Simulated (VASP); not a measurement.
System: NiF$_{2}$, 6 atoms in the cell.

```yaml
crystal:
  lattice:
    - [4.65000, 0.00000, 0.00000]
    - [0.00000, 4.65000, 0.00000]
    - [0.00000, 0.00000, 3.08400]
  atoms:
    - { symbol: Ni, position: [0.00000, 0.00000, 0.00000] }
    - { symbol: Ni, position: [0.50000, 0.50000, 0.50000] }
    - { symbol: F, position: [0.30400, 0.30400, 0.00000] }
    - { symbol: F, position: [0.69600, 0.69600, 0.00000] }
    - { symbol: F, position: [0.80400, 0.19600, 0.50000] }
    - { symbol: F, position: [0.19600, 0.80400, 0.50000] }
```
Lattice in Å, positions in fractions of it.

Level of theory: VASP 6.6.1, r²SCAN, plane waves, standard recommended PAW potentials.

Cutoff 680 eV; orbitals from an earlier step on the same cell; potentials Ni_pv F; PREC = Accurate; k-mesh 4×4×6 Γ-centred; Fermi–Dirac smearing of 0.05 eV; starting moments Ni1 2, Ni2 -2 μB.

Problem. How large is the gap on this mesh, is it direct, and where do the band edges lie (fractions of the reciprocal vectors of this cell)?

Solution. 3.00 eV, indirect from (0.000, 0.000, 0.000) to (0.500, 0.500, 0.000); the smallest direct gap is 3.06 eV.

Problem. List the levels near the gap for spin up at (0.000, 0.000, 0.000), (0.500, 0.500, 0.000), (0.500, 0.000, 0.167), (0.250, 0.250, 0.167), (0.250, 0.000, 0.333), in eV from the top of the valence band (v1 is the highest filled band, c1 the lowest empty one).

Solution. 
| k | v4 | v3 | v2 | v1 | c1 | c2 | c3 |
| --- | --- | --- | --- | --- | --- | --- | --- |
| (0.000, 0.000, 0.000) | -1.14 | -0.27 | -0.07 | 0.00 | 3.48 | 3.62 | 4.31 |
| (0.500, 0.500, 0.000) | -0.91 | -0.32 | -0.07 | -0.06 | 3.00 | 3.62 | 8.29 |
| (0.500, 0.000, 0.167) | -0.89 | -0.42 | -0.32 | -0.18 | 3.40 | 3.46 | 7.44 |
| (0.250, 0.250, 0.167) | -0.93 | -0.42 | -0.19 | -0.12 | 3.21 | 3.48 | 6.52 |
| (0.250, 0.000, 0.333) | -1.07 | -0.35 | -0.25 | -0.17 | 3.24 | 3.48 | 7.63 |

Problem. List the levels near the gap for spin down at (0.000, 0.000, 0.000), (0.500, 0.500, 0.000), (0.500, 0.000, 0.167), (0.250, 0.250, 0.167), (0.250, 0.000, 0.333), in eV from the top of the valence band (v1 is the highest filled band, c1 the lowest empty one).

Solution. 
```csv
k,v4,v3,v2,v1,c1,c2,c3
"(0.000, 0.000, 0.000)",-1.14,-0.27,-0.07,0.00,3.48,3.62,4.31
"(0.500, 0.500, 0.000)",-0.91,-0.32,-0.07,-0.06,3.00,3.62,8.29
"(0.500, 0.000, 0.167)",-0.89,-0.42,-0.32,-0.18,3.40,3.46,7.44
"(0.250, 0.250, 0.167)",-1.01,-0.42,-0.20,-0.14,3.45,3.46,6.47
"(0.250, 0.000, 0.333)",-1.07,-0.35,-0.25,-0.17,3.24,3.48,7.63
```

A gap read on the mesh is an upper bound of this method's gap, since the mesh can miss a band edge. One magnetic order was tried; another may lie lower. Potentials made with PBE were used with another functional. Semilocal functionals give gaps that mostly lie well below measured ones.

Timing: the VASP run behind this (6 atoms in its input) needed 5 min of wall time on one MPI rank (processor not recorded). Command: `vasp_std`. The host was shared with other jobs, which can slow a run.
